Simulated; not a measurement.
# Bi started on an Al site in zincblende AlN, 64 atoms, charge −1

All numbers come from an electronic-structure code (PAW, plane waves, no spin–orbit coupling) at the single k point (¼, ¼, ¼) without its symmetry partners. The atoms were relaxed with PBEsol in a fixed cell; other functionals are single points on those atoms unless said otherwise. The valence top and gap of the host come from its small cell on a dense mesh, with the band extrema sought between the mesh points, lined up by the mean potential, PBEsol gap 3.19 eV, HSE06 gap 4.55 eV. The charge correction uses an assumed dielectric constant of 8.5.

Relaxed structure:

```
Al Bi N
1.0
     8.75544    0.00000    0.00000
     0.00000    8.75544    0.00000
     0.00000    0.00000    8.75544
Al Bi N
31 1 32
Direct
  0.99992 0.00058 0.99972
  0.99958 0.99928 0.49945
  0.99970 0.50129 0.99948
  0.00060 0.50066 0.49973
  0.49966 0.99930 0.99938
  0.50001 0.99998 0.49981
  0.49993 0.50066 0.00039
  0.24872 0.25009 0.99959
  0.24168 0.24487 0.50125
  0.24882 0.75192 0.00026
  0.24541 0.75655 0.49921
  0.75077 0.24994 0.00031
  0.75509 0.24635 0.49909
  0.75053 0.75162 0.99909
  0.75466 0.75819 0.49913
  0.24928 0.99979 0.24909
  0.24824 0.00102 0.75118
  0.24722 0.50240 0.24701
  0.24108 0.49969 0.75732
  0.75139 0.00104 0.24806
  0.75043 0.99932 0.75023
  0.75749 0.49969 0.24090
  0.75156 0.50000 0.75135
  0.99980 0.25010 0.24854
  0.00048 0.24994 0.75056
  0.00043 0.75190 0.24862
  0.99931 0.75161 0.75033
  0.50145 0.24488 0.24147
  0.49934 0.24632 0.75494
  0.49945 0.75656 0.24519
  0.49930 0.75821 0.75448
  0.50634 0.48148 0.50614
  0.12503 0.12501 0.12484
  0.11977 0.12002 0.62601
  0.12233 0.62684 0.12214
  0.12478 0.62695 0.62547
  0.62621 0.12001 0.11956
  0.62537 0.12364 0.62517
  0.62569 0.62696 0.12455
  0.64419 0.65270 0.64404
  0.37425 0.37591 0.12435
  0.34255 0.34888 0.65498
  0.37373 0.87883 0.12132
  0.37338 0.87760 0.62573
  0.88059 0.37439 0.11957
  0.87761 0.37559 0.62491
  0.87564 0.87566 0.12401
  0.87872 0.87862 0.62582
  0.37493 0.12626 0.37475
  0.37398 0.12151 0.87909
  0.35626 0.65006 0.35604
  0.37427 0.62641 0.87490
  0.87931 0.12151 0.37380
  0.87501 0.12509 0.87481
  0.87507 0.62641 0.37409
  0.87671 0.62618 0.87649
  0.12457 0.37592 0.37407
  0.11975 0.37437 0.88037
  0.12152 0.87881 0.37351
  0.12421 0.87566 0.87545
  0.65519 0.34880 0.34227
  0.62512 0.37559 0.87744
  0.62594 0.87760 0.37320
  0.62603 0.87864 0.87850
```

Chemical potentials μ are those of reference phases of the elements at zero temperature by the same functional (the usual solids, diamond for C, grey Sn, and the molecules H2, N2, O2, F2, Cl2, Br2 and S8).

```
functional  E(defect) − E(host) − Σ nμ + q·E_VBM (eV)  monopole (eV)  alignment (eV)  formation energy at E_F = VBM (eV)  moment (μB)                         wall time, shared host
    PBEsol                                      11.15           0.27           -0.40                               11.02          1.0  71 s on 7 threads of Neoverse-V2 (relaxation)
     HSE06                                      12.92           0.27           -0.39                               12.80          1.0              4 min on 7 threads of Neoverse-V2
```

Question: How does the monopole term follow by hand for this cubic cell?

Answer: q²·α·e²/(4πε₀)/(2εL) with the Madelung constant α = 2.837 and e²/4πε₀ = 14.40 eV·Å: 1 × 2.837 × 14.40 / (2 × 8.5 × 8.755) = 0.27 eV.

HSE06 one-electron levels near the gap (the ten most localised at most), from the host's valence top, not corrected for the charge's images:

```csv
level (eV),spin,filling,atoms sharing it,element of the atom with most weight
-0.26,up,1.00,31.2,spread
-0.20,up,1.00,29.3,spread
-0.18,down,1.00,30.1,spread
0.02,up,1.00,20.1,spread
0.04,down,1.00,19.9,spread
0.05,up,1.00,16.1,N
0.20,down,1.00,11.5,N
2.71,up,1.00,6.9,N
2.91,down,1.00,7.1,N
4.01,up,1.00,12.0,Bi
```

The charge may sit partly in a band of the host, at the cell's one k point and not at the band edge; then the formation energy is too high and the charge correction doesn't apply as it stands.

All elements are taken at their own reference at once; growth conditions shift these energies, within the limits that competing phases set.

One k point and a cell of this size can leave errors of several tenths of an eV in such numbers.
